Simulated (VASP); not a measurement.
# HfO₂, self-consistent run: which settings are enough?

HfO₂, P4_2/nmc (no. 137), 6 atoms in the cell. R2SCAN; PAW potentials Hf_pv, O (PBE set). VASP 6.6.1.

Wanted: energy within 0.2 meV/atom; levels at the zone centre within 0.003 eV.

What the run is for: comparing ways to start.

Levels at the zone centre: counted from the valence top at that point.

POSCAR:
```
HfO2
1.0
    3.5580193300      0.0000000000      0.0000000000
    0.0000000000      3.5580193300      0.0000000000
    0.0000000000      0.0000000000      5.1718612100
Hf O
2 4
Direct
    0.0000000000      0.0000000000      0.0000000000
    0.5000000000      0.5000000000      0.5000000000
    0.0000000000      0.5000000000      0.1972078800
    0.5000000000      0.0000000000      0.3027921200
    0.5000000000      0.0000000000      0.8027921200
    0.0000000000      0.5000000000      0.6972078800
```

## How the run starts

| How the run starts | Energy less reference (meV/atom) | Levels at the zone centre, largest deviation (eV) |
|---|---|---|
| from scratch: 21 SCF iterations | 0.00 | 0.0000 |
| PBE orbitals (WAVECAR): 13 + 10 SCF iterations (time of both runs) | 0.00 | 0.0002 |
| PBE density (CHGCAR): 13 + 20 SCF iterations (time of both runs) | 0.00 | 0.0001 |
| loose PBE orbitals: 10 + 12 SCF iterations (time of both runs) | 0.00 | 0.0001 |

Chosen: loose PBE orbitals: 10 + 12 SCF iterations (time of both runs); it ran faster than the first row here, though the host's load varied.

## All choices together

| Input | Energy less reference (meV/atom) | Levels at the zone centre, largest deviation (eV) |
|---|---|---|
| chosen settings | 0.00 | 0.0001 |
| reference settings throughout | 0.00 | 0.0000 |

The tolerance is met.

Values of the reference run: Levels at the zone centre: 0, 0, 5.375 eV from the valence top at Gamma.

## The input

INCAR.step1:
```
ISMEAR = 0 ; SIGMA = 0.03
LWAVE = T ; LCHARG = T
ISIF = 2 ; PREC = Accurate
LASPH = T ; LREAL = F
ALGO = Normal ; EDIFF = 0.001
NELM = 120 ; GGA_COMPAT = F
ENCUT = 580 ; EFERMI = MIDGAP
GGA = PE
```

INCAR.step2:
```
METAGGA = R2SCAN ; ISMEAR = 0
SIGMA = 0.03 ; LWAVE = F
LCHARG = F ; ISIF = 2
PREC = Accurate ; LASPH = T
LREAL = F ; ALGO = Normal
EDIFF = 1E-6 ; NELM = 120
GGA_COMPAT = F ; ENCUT = 580
EFERMI = MIDGAP ; LMIXTAU = T
ISTART = 1
```

KPOINTS:
```
k-points
0
Gamma
  7 7 5
```

Commands (each step's output is kept before the next begins):
```
cat potpaw_PBE.64/Hf_pv/POTCAR potpaw_PBE.64/O/POTCAR > POTCAR
cp INCAR.step1 INCAR
mpirun -np 1 vasp_std > vasp.out
cp INCAR.step2 INCAR
mpirun -np 1 vasp_std > vasp.out
```

The chosen input took VASP 6.6.1 305 s on 1 core (AMD EPYC 7R43 (Zen 3)), a shared host.
